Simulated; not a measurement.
Level of theory: DFT PBE, scalar-relativistic, plane waves, PAW. All cells share a 420 eV cutoff and Γ-centred k meshes spaced at most about 0.3 Å⁻¹ (about 0.25 or finer for metals, 2π included). Collinear spin in cells that started with moments and kept them past the coarse steps, no spin elsewhere.

Temperature and zero-point effects are left out.

Two forms of SiGe₃Ru were relaxed alike.

A. (no spin)

```yaml
crystal:
  lattice:
    - [3.98009, 0.00000, 0.00000]
    - [-1.99004, 3.44686, 0.00000]
    - [0.00000, 0.00000, 7.76959]
  atoms:
    - { symbol: Si, position: [0.66667, 0.33333, 0.00000] }
    - { symbol: Ge, position: [0.33333, 0.66667, 0.18240] }
    - { symbol: Ge, position: [0.33333, 0.66667, 0.81760] }
    - { symbol: Ge, position: [0.66667, 0.33333, 0.50000] }
    - { symbol: Ru, position: [0.33333, 0.66667, 0.50000] }
```

B. (site moments Ru 1.7 μB)

```yaml
crystal:
  lattice:
    - [4.67760, 0.00000, 0.00000]
    - [0.00000, 4.67760, 0.00000]
    - [0.00000, 0.00000, 4.67760]
  atoms:
    - { symbol: Si, position: [0.50000, 0.50000, 0.50000] }
    - { symbol: Ge, position: [0.00000, 0.50000, 0.50000] }
    - { symbol: Ge, position: [0.50000, 0.00000, 0.50000] }
    - { symbol: Ge, position: [0.50000, 0.50000, 0.00000] }
    - { symbol: Ru, position: [0.00000, 0.00000, 0.00000] }
```

Question: Which form is favoured at zero pressure, and by what margin per atom?

Answer: A is lower, by 0.89 eV/atom. A has space group P-6m2 (No. 187), 21.3 Å³/atom and no gap on its mesh; B has the antiperovskite type, space group Pm-3m (No. 221), 20.5 Å³/atom and no gap. Counting Ge or Si atoms around Ru (for each partner element, those within 1.25 times its shortest distance or 1.15 times the sum of covalent radii, where it is the nearest in units of that sum or under 1.3; the shortest distance is added where it exceeds 1.18 times the sum of covalent radii), A has Ru 5 and B has Ru 12 from 3.3 Å. Their magnetic states differ too. The lower one is the more open, so pressure narrows the difference. Even the lower one lies +0.27 eV/atom against the reference forms of the elements (uncorrected), so neither is stable at this level. Both come from invented guesses. A third cell relaxed alike, in P-6c2, lies 86 meV/atom below the lower of the two.

The magnetic state reached may not be the lowest. Cells relaxed within their symmetry can be saddle points. Some types were kept out of the candidates beforehand, so the set may lack a known form.

Timing: 3 of the runs behind this (PBE cell relaxation; inputs of 5 to 10 atoms) took 3.4 to 4.8 min of wall time each, on one thread of Intel Xeon at 2.5 GHz (Skylake/Cascade Lake). Launch command: `dft run input.yaml --threads 1 --pin off --max-ram 2560MiB --backend cpu --events-out ev --progress --plain --runs-dir out`. The hosts were shared with other jobs. The program was a development build.
